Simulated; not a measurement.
Crystal: TiMo.

```xyz
2
Lattice="3.1649 0.0000 0.0000 0.0000 3.1649 0.0000 0.0000 0.0000 3.1649" Properties=species:S:1:pos:R:3 pbc="T T T"
Ti    1.5825    1.5825    1.5825
Mo    0.0000    0.0000    0.0000
```

The cell was built by a generator and needn't be a form met in nature.

```yaml
Program: an electronic-structure code
Task: relaxation of cell and atoms
Functional: HSE06
Potentials_or_basis: built-in PAW
Cutoff: "420 eV (not typed: the program's choice for these potentials)"
k_mesh: 4 × 4 × 4
Occupations: fermi-dirac, width 0.05 eV
Spin: no spin polarisation
```

At the start: volume 15.85 Å³/atom.

Question: Where does the relaxation end?

Answer: It ends after 4 steps and the volume is 15.53 Å³/atom (-2.0 %); space group Pm-3m (No. 221, to 0.05 Å).

The path:
| step | energy change (eV) | largest force (eV/Å) | volume (Å³) |
| --- | --- | --- | --- |
| 1 | 0.0000 | 0.0000 | 31.70 |
| 2 | -0.0079 | 0.0000 | 31.00 |
| 3 | -0.0079 | 0.0000 | 31.05 |
| 4 | -0.0077 | 0.0000 | 31.05 |

Final structure:
```
CELL_PARAMETERS angstrom
3.14319 0.00000 0.00000
0.00000 3.14319 0.00000
0.00000 0.00000 3.14319
ATOMIC_POSITIONS crystal
Ti 0.50000 0.50000 0.50000
Mo 0.00000 0.00000 0.00000
```

Caveat: the k mesh is coarse (spacing up to 0.50 Å⁻¹), so the values aren't converged, least of all with exact exchange; the plane-wave basis is chosen anew once the cell has moved, so the energies of steps on either side of that aren't comparable; the PAW data sets come from PBE, with cores solved anew for the run's functional, which leaves a small shift of forces and pressure.

Run time: the HSE06 cell relaxation behind this (2 atoms in its input) took 66 s (wall time) on one NVIDIA H100 GPU, with 2 threads of AMD EPYC 7R13 (Zen 3). The host was shared, so the time is rough. The program was a development build.
